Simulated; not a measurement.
Method: DFT PBE, scalar-relativistic, plane waves, PAW. All cells share a 420 eV cutoff and Γ-centred k meshes spaced at most about 0.3 Å⁻¹ (about 0.25 or finer for metals, 2π included). No spin polarisation.

All energies are static (0 K, no zero-point motion).

Two forms of Sn3GeO were relaxed alike.

A.

```
Sn Ge O
1.0
     5.33014    0.00000    0.00000
     0.00000    5.33014    0.00000
     0.00000    0.00000    5.33014
Sn Ge O
3 1 1
Direct
  0.00000 0.50000 0.50000
  0.50000 0.00000 0.50000
  0.50000 0.50000 0.00000
  0.50000 0.50000 0.50000
  0.00000 0.00000 0.00000
```

B.

```
Sn Ge O
1.0
     4.85498    0.00000    0.00000
     0.00000    4.85498    0.00000
     0.00000    0.00000    4.85498
Sn Ge O
3 1 1
Cartesian
  2.4275 0.0000 0.0000
  0.0000 2.4275 0.0000
  0.0000 0.0000 2.4275
  2.4275 2.4275 2.4275
  0.0000 0.0000 0.0000
```

Question: Which arrangement of the elements on these sites is preferred, and by what margin?

Answer: B is lower, by 1.01 eV/atom. The two share one framework of sites and differ in which element sits where. A has space group Pm-3m (No. 221), 30.3 Å³/atom and no gap on its mesh; B has the antiperovskite type, space group Pm-3m (No. 221), 22.9 Å³/atom and no gap. Counting Ge or Sn atoms around O (for each partner element, those within 1.25 times its shortest distance or 1.15 times the sum of covalent radii, where it is the nearest in units of that sum or under 1.3; the shortest distance is added where it exceeds 1.18 times the sum of covalent radii), A has O 12 from 3.8 Å and B has O 6 from 2.4 Å. The denser one is the lower, and pressure would at first widen the difference. In A, around Sn lie 2 Ge at 2.67 Å, 4 O at 3.77 Å and 8 Sn at 3.77 Å; around Ge lie 6 Sn at 2.67 Å; O is surrounded by 12 Sn at 3.77 Å (long against the sum of covalent radii). In B, Sn has 2 O at 2.43 Å, 4 Ge at 3.43 Å and 8 Sn at 3.43 Å; Ge is surrounded by 12 Sn at 3.43 Å; O has 6 Sn at 2.43 Å. Both come from invented guesses. The lowest form computed isn't among them: it has space group R3 (No. 146), 24.1 Å³/atom and lies 152 meV/atom below the best shown.

The zero gap of Pm-3m at 22.9 Å³/atom may come from the functional, which often closes small gaps. O stands nearly free of neighbours here, and without spin polarisation the energy of such atoms comes out too high.
